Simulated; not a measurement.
Molecular dynamics of PbFCl-type ThSeO

Method: PBE, scalar-relativistic; no spin polarisation; PAW, 420 eV, Γ-centred 2×4×2 mesh, 0.05 eV Gaussian smearing. The datasets are the program's generated set soft_2.

The start was a prototype's sites filled with these elements; the Crystallography Open Database holds the compound in this structure.

A 2×1×1 supercell of the relaxed crystal (12 atoms) starts from its ideal positions with Maxwell–Boltzmann velocities for 300 K; NVT with a Langevin thermostat, time step 2.0 fs.

```yaml
crystal:
  lattice:
    - [8.0770332642, 0.0, 0.0]
    - [0.0, 4.0385166321, 0.0]
    - [0.0, 0.0, 7.102644274]
  atoms:
    - { symbol: Th, position: [0.25, 1.0, 0.1874694698] }
    - { symbol: Th, position: [0.5, 0.5, 0.8125305302] }
    - { symbol: O, position: [0.0, 1.0, 0.0] }
    - { symbol: O, position: [0.25, 0.5, 1.0] }
    - { symbol: Se, position: [0.25, 1.0, 0.636396559] }
    - { symbol: Se, position: [0.5, 0.5, 0.363603441] }
    - { symbol: Th, position: [0.75, 1.0, 0.1874694698] }
    - { symbol: Th, position: [1.0, 0.5, 0.8125305302] }
    - { symbol: O, position: [0.5, 1.0, 0.0] }
    - { symbol: O, position: [0.75, 0.5, 1.0] }
    - { symbol: Se, position: [0.75, 1.0, 0.636396559] }
    - { symbol: Se, position: [1.0, 0.5, 0.363603441] }
basis:
  ecutwfc: 420
  ecutrho_ratio: 4
kpoints:
  mp_grid: { grid: [2, 4, 2] }
hamiltonian:
  xc: pbe
scf:
  occupations: { method: gaussian, width: 0.05 }
output:
  forces: true
  stress: true
  eigenvalues: true
md:
  timestep: 2.0
  n_steps: 30
  ensemble: nvt_langevin
  temperature: 300
  initial_velocities: maxwell_boltzmann
  seed: 473921
```

Launched as:
```sh
dft run input.yaml --threads 8 --pin off --max-ram 12288MiB --backend cpu --events-out ev --progress --plain --runs-dir out
```

How do temperature, potential energy and pressure develop over the first steps?

Kinetic energy flows into the lattice: the temperature goes from 275 K to a minimum of 116 K at 54 fs and stands at 157 K after 60 fs, with the potential energy 28 meV/atom over the start. Starting from the bottom of their wells, the modes swing together and trade kinetic for potential energy, and the thermostat adds or takes energy besides: kinetic plus potential energy has changed by 13 meV/atom at the last step. On so few atoms its random kicks make the temperature jump from step to step. The run is far too short for thermal averages. The temperature counts 3N degrees of freedom, and the pressure holds the kinetic part.

```csv
t (fs),T (K),E_pot − E_pot(0) (meV/atom),P (GPa),rms shift (Å)
0.0,275,0.0,0.23,0.000
6.0,285,3.3,0.26,0.028
12.0,195,10.8,0.34,0.051
18.0,161,17.2,0.44,0.065
24.0,209,19.8,0.55,0.072
30.0,278,21.6,0.66,0.076
36.0,246,21.7,0.69,0.078
42.0,187,22.8,0.72,0.082
48.0,155,24.4,0.78,0.087
54.0,116,26.3,0.81,0.092
60.0,157,28.1,0.85,0.097
```

At t = 40.0 fs the atoms stand as follows. Give the forces (eV/Å).
```xyz
12
Lattice="8.077 0.000 0.000 0.000 4.039 0.000 0.000 0.000 7.103" Properties=species:S:1:pos:R:3 pbc="T T T"
Th    2.017    4.012    1.285
Th    3.995    2.035    5.724
O     0.007    3.989    0.021
O     2.020    1.996    7.107
Se    2.014    3.985    4.582
Se    3.976    2.192    2.550
Th    6.066    4.021    1.389
Th    8.041    2.042    5.789
O     4.027    4.070    0.040
O     6.084    2.020    7.016
Se    6.025    3.986    4.542
Se    8.140    2.031    2.586
```

```
atom     Fx     Fy     Fz
 Th1   0.07   0.40   0.17
 Th2   0.41  -0.23   0.58
  O3  -0.29   0.30   0.01
  O4  -0.10   0.15  -0.21
 Se5  -0.08   0.38  -0.34
 Se6   0.50  -0.91   0.33
 Th7  -0.16   0.23  -0.68
 Th8   0.09  -0.36  -0.10
  O9   0.27  -0.15  -0.26
 O10  -0.29  -0.02   0.78
Se11   0.08   0.36  -0.35
Se12  -0.50  -0.15   0.07
```

Run time: 99 s on 8 threads of Arm Neoverse V1, on a shared host, peak memory 1.1 GiB.

No spin–orbit coupling, a notable omission for heavy elements. The k-mesh is coarse, so small energy differences aren't converged.
